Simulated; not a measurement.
Consider a crystal of Hf4O3 in space group P-42m (No. 111), with Hf on 4n; O on 2f and 1b.

Computed with DFT PBE, scalar-relativistic, plane waves, PAW. Cutoff 420 eV, Γ-centred mesh, Gaussian smearing, no spin polarisation.

Energies over the elements count from the elements' standard structures at the same level (O₂ as a molecule), with no fitted energy shifts.

Task: Give the relaxed lattice parameters and positions.

Result:

Space group P-42m (No. 111). a = 4.970 Å, b = 4.970 Å, c = 4.781 Å, α = 90.00°, β = 90.00°, γ = 90.00°
| atom | site | symmetry | x | y | z |
| --- | --- | --- | --- | --- | --- |
| Hf | 4n | ..m | 0.7546 | 0.7546 | 0.7428 |
| O | 2f | 222. | 0.5000 | 0.0000 | 0.5000 |
| O | 1b | -42m | 0.5000 | 0.5000 | 0.5000 |

Hf has 3 O at 2.11–2.13 Å; O on a site of symmetry 222 is surrounded by 4 Hf at 2.11 Å and 2 O at 2.49 Å; around O on a site of symmetry -42m lie 4 Hf at 2.13 Å and 4 O at 2.49 Å. Another local minimum with the same sites may exist.

Task: Where does its energy lie, and is it a metal?

Result: The energy over the elements is −1.97 eV/atom and the gap on the 6×6×6 mesh of the 7-atom cell is 0 eV (a metal).

The last run used Gaussian smearing of 0.10 eV. These runs have no spin–orbit coupling, which can matter for Hf. A later test with randomly moved atoms came back to the same energy, though modes that don't fit the test's cell weren't probed. Another cell of the same search, in P-42m, lies 38 meV/atom lower, so this cell isn't the stable form at this level.

Run times: 3 of the runs behind this (PBE cell relaxation; inputs of 7 atoms) took 2 to 3.5 min of wall time each, on one thread of Arm Neoverse V2. Launch command: `dft run input.yaml --threads 1 --pin off --max-ram 2560MiB --backend cpu --events-out ev --progress --plain --runs-dir out`. The hosts were shared, and the program was a development build.
